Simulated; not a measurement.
**RbLaS2: a self-trapped hole?**

All numbers are calculated (PBE+U (S 4 eV), collinear spin, no spin-orbit coupling; PAW set soft_2, 420 eV, k-mesh 2×2×2), not measured.

The relaxed host crystal (Kohn–Sham gap 3.47 eV):

```
Rb La S
1.0
     2.18332    1.26054    7.68851
    -2.18332    1.26054    7.68851
     0.00000   -2.52108    7.68851
Rb La S
1 1 2
Cartesian
  0.0000 0.0000 11.5328
  0.0000 0.0000 0.0000
  0.0000 0.0000 6.1575
  0.0000 0.0000 16.9081
```

One electron is taken from a supercell of 28 atoms over a uniform background. One run starts the hole on one S atom with its shell distorted, the others start it spread over all S atoms.

Task: Does it trap?

Result: 

| start | energy over the spread, relaxed state (eV) | moment on the S atom (μB) | largest moment elsewhere (μB) | mean distance to its nearest La (Å; 2.950 in the host) |
| --- | --- | --- | --- | --- |
| on one atom, shell distorted | -0.53 | 0.75 | 0.02 | 3.139 |
| spread, atoms relaxed | 0.00 | 0.07 | 0.07 | 2.945 |
| spread, atoms held | 0.00 | 0.07 | 0.07 | 2.950 |

The hole stays on the atom (moment 0.75 μB), and this state lies 0.53 eV below the spread one. So it traps itself at this level of theory. The shell widens by 0.19 Å, as it does where an atom and its neighbours attract each other less.

Relaxed cell with the trapped carrier:

```
trapped
1.0
     4.3666    5.0422    7.6885
    -6.5500    1.2605    7.6885
     2.1833   -6.3027    7.6885
Rb La S
7 7 14
Direct
  0.4992 0.4993 0.4992
  0.6449 0.7864 0.0694
  0.7862 0.0695 0.6450
  0.9154 0.3649 0.2160
  0.0693 0.6451 0.7863
  0.2159 0.9155 0.3648
  0.3647 0.2161 0.9154
  0.9997 0.9998 0.9998
  0.1335 0.2857 0.5892
  0.2855 0.5893 0.1336
  0.4300 0.8588 0.7095
  0.5891 0.1338 0.2856
  0.7095 0.4302 0.8586
  0.8586 0.7096 0.4301
  0.2653 0.2654 0.2653
  0.4071 0.5555 0.8383
  0.5554 0.8384 0.4072
  0.6958 0.1238 0.9829
  0.8382 0.4072 0.5554
  0.9828 0.6959 0.1237
  0.1236 0.9830 0.6958
  0.7321 0.7323 0.7322
  0.8825 0.0158 0.3059
  0.0157 0.3060 0.8826
  0.1644 0.5824 0.4440
  0.3059 0.8827 0.0158
  0.4439 0.1645 0.5825
  0.5824 0.4442 0.1643
```

Caveats: the spread carrier fills a band of a small cell, which overstates trapping; the result hangs on the U chosen (S p shell); only this site and start were tried.

Time and hardware: 7 of the runs behind this needed 3.1 s to 2.9 min of wall time each (median 23 s), on 8 threads of Arm Neoverse V1. For example: PBE+U cell relaxation (4 atoms), 5.3 s; PBE+U single point (2 runs, 28 atoms), 11 to 23 s each; PBE phonon run, 57 s; PBE+U relaxation (2 runs, 28 atoms), 55 s to 2.9 min each. Launch command: `dft run input.yaml --threads 8 --pin off --max-ram 14336MiB --backend cpu --events-out ev --progress --plain --runs-dir out`. Each time covers all that its run computed. The machines were shared with other jobs. The program was a development build.
